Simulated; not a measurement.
All numbers below come from DFT PBE, scalar-relativistic, plane waves, PAW. Settings: cutoff 420 eV, Γ-centred meshes spaced at most about 0.3 Å⁻¹, and about 0.25 Å⁻¹ or finer for metals (2π included), Gaussian smearing. Spin is collinear.

These are static total energies at zero pressure.

Two relaxed structures of AlOsC₆N₆:

1. (parallel moments up to 0.4 μB)

```yaml
crystal:
  lattice:
    - [0.00000, 5.24376, 5.24376]
    - [5.24376, 0.00000, 5.24376]
    - [5.24376, 5.24376, 0.00000]
  atoms:
    - { symbol: Al, position: [0.00000, 0.00000, 0.00000] }
    - { symbol: Os, position: [0.50000, 0.50000, 0.50000] }
    - { symbol: C, position: [0.80154, 0.19846, 0.19846] }
    - { symbol: C, position: [0.19846, 0.80154, 0.19846] }
    - { symbol: C, position: [0.19846, 0.19846, 0.80154] }
    - { symbol: C, position: [0.19846, 0.80154, 0.80154] }
    - { symbol: C, position: [0.80154, 0.19846, 0.80154] }
    - { symbol: C, position: [0.80154, 0.80154, 0.19846] }
    - { symbol: N, position: [0.69012, 0.30988, 0.30988] }
    - { symbol: N, position: [0.30988, 0.69012, 0.30988] }
    - { symbol: N, position: [0.30988, 0.30988, 0.69012] }
    - { symbol: N, position: [0.30988, 0.69012, 0.69012] }
    - { symbol: N, position: [0.69012, 0.30988, 0.69012] }
    - { symbol: N, position: [0.69012, 0.69012, 0.30988] }
```

2. (parallel moments up to 0.4 μB)

```yaml
crystal:
  lattice:
    - [0.00000, 5.16586, 5.16586]
    - [5.16586, 0.00000, 5.16586]
    - [5.16586, 5.16586, 0.00000]
  atoms:
    - { symbol: Al, position: [0.50000, 0.50000, 0.50000] }
    - { symbol: Os, position: [0.00000, 0.00000, 0.00000] }
    - { symbol: C, position: [0.80357, 0.19643, 0.19643] }
    - { symbol: C, position: [0.19643, 0.80357, 0.19643] }
    - { symbol: C, position: [0.19643, 0.19643, 0.80357] }
    - { symbol: C, position: [0.19643, 0.80357, 0.80357] }
    - { symbol: C, position: [0.80357, 0.19643, 0.80357] }
    - { symbol: C, position: [0.80357, 0.80357, 0.19643] }
    - { symbol: N, position: [0.69047, 0.30953, 0.30953] }
    - { symbol: N, position: [0.30953, 0.69047, 0.30953] }
    - { symbol: N, position: [0.30953, 0.30953, 0.69047] }
    - { symbol: N, position: [0.30953, 0.69047, 0.69047] }
    - { symbol: N, position: [0.69047, 0.30953, 0.69047] }
    - { symbol: N, position: [0.69047, 0.69047, 0.30953] }
```

Question: Which arrangement of the elements on these sites is preferred, and by what margin?

Answer: Cell 2 is lower, by 259 meV/atom. The two share one framework of sites and differ in which element sits where. Cell 1 has space group Fm-3m (No. 225), 20.6 Å³/atom and no gap on its mesh; cell 2 has space group Fm-3m (No. 225), 19.7 Å³/atom and no gap. The shortest distance is 1.17 Å (C–N) in cell 1 and 1.17 Å (C–N) in cell 2. The denser one is the lower, and pressure would at first widen the difference. Even the lower one lies +0.05 eV/atom against the reference forms of the elements (uncorrected), a margin that errors in the energy of the gaseous reference can exceed. In cell 1, Al has 6 C at 2.08 Å; Os is surrounded by 6 N at 1.99 Å; C has 1 N at 1.17 Å and 1 Al at 2.08 Å; N is surrounded by 1 C at 1.17 Å and 1 Os at 1.99 Å. In cell 2, Al has 6 N at 1.97 Å; Os has 6 C at 2.03 Å; around C lie 1 N at 1.17 Å and 1 Os at 2.03 Å; around N lie 1 C at 1.17 Å and 1 Al at 1.97 Å. Both come from invented guesses.

Spin–orbit coupling, which can matter for Os, is left out. The magnetic state reached may not be the lowest. Cells relaxed within their symmetry can be saddle points.
